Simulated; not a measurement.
## Relaxation path: LiAg (CsCl type)

DFT, PBEsol, PAW with the program's default frozen-core files, scalar-relativistic; a Γ-centred 13×13×13 k mesh, Fermi–Dirac smearing of 0.05 eV, no spin polarisation. The run relaxes cell and atoms at a target pressure of 0 GPa.

Command: `dft run input.yaml --threads 1 --pin off --max-ram 2048MiB --backend cpu --events-out ev --progress --plain --runs-dir out` It took 7.9 s on 1 thread of Arm Neoverse V2, on a shared host, peak memory 0.33 GiB.

```yaml
crystal:
  lattice:
    - [3.2821710666, 0.0, 0.0]
    - [0.0, 3.2821710666, 0.0]
    - [0.0, 0.0, 3.2821710666]
  atoms:
    - { symbol: Li, position: [0.0, 0.0, 0.0] }
    - { symbol: Ag, position: [0.5, 0.5, 0.5] }
kpoints:
  mp_grid: { grid: [13, 13, 13] }
scf:
  occupations: { method: fermi_dirac, width: 0.05 }
hamiltonian:
  xc: pbesol
  pseudopotentials: { kind: paw }
output:
  forces: true
  stress: true
relax:
  f_tol: 0.005
  max_steps: 50
  cell: {}
```

Each step lists its free energy a cell above the last geometry, the pressure, the cell vectors (Å), and Cartesian positions (Å) with forces (eV/Å).

The first step:

```
step 1  dF = 106.56 meV  P = -5.47 GPa
  cell 3.2822 0.0000 0.0000  0.0000 3.2822 0.0000  0.0000 0.0000 3.2822
  Li 0.0000 0.0000 0.0000   0.0000 0.0000 0.0000
  Ag 1.6411 1.6411 1.6411   0.0000 0.0000 0.0000
```

The PAW files were made under PBE.

Where does the relaxation end, and by which steps?

After 4 geometries, with conventional a, b, c = 3.110, 3.110, 3.110 Å, at 15.037 Å³/atom (-14.94 % against the start) in space group Pm-3m, with a shortest distance of 2.693 Å. The further steps:
```
step 2  dF = 0.73 meV  P = -0.58 GPa
  cell 3.1222 0.0000 0.0000  0.0000 3.1222 0.0000  0.0000 0.0000 3.1222
  Li 0.0000 0.0000 0.0000   0.0000 0.0000 0.0000
  Ag 1.5611 1.5611 1.5611   0.0000 0.0000 0.0000
step 3  dF = 0.07 meV  P = 0.23 GPa
  cell 3.1051 0.0000 0.0000  0.0000 3.1051 0.0000  0.0000 0.0000 3.1051
  Li 0.0000 0.0000 0.0000   0.0000 0.0000 0.0000
  Ag 1.5525 1.5525 1.5525   0.0000 0.0000 0.0000
step 4  dF = 0.00 meV  P = -0.01 GPa
  cell 3.1098 0.0000 0.0000  0.0000 3.1098 0.0000  0.0000 0.0000 3.1098
  Li 0.0000 0.0000 0.0000   0.0000 0.0000 0.0000
  Ag 1.5549 1.5549 1.5549   0.0000 0.0000 0.0000
step 5  dF = 0.92 meV  P = -0.01 GPa  (same geometry on a basis chosen anew; earlier energies don't compare to the last digit)
  cell 3.1098 0.0000 0.0000  0.0000 3.1098 0.0000  0.0000 0.0000 3.1098
  Li 0.0000 0.0000 0.0000   0.0000 0.0000 0.0000
  Ag 1.5549 1.5549 1.5549   0.0000 0.0000 0.0000
```
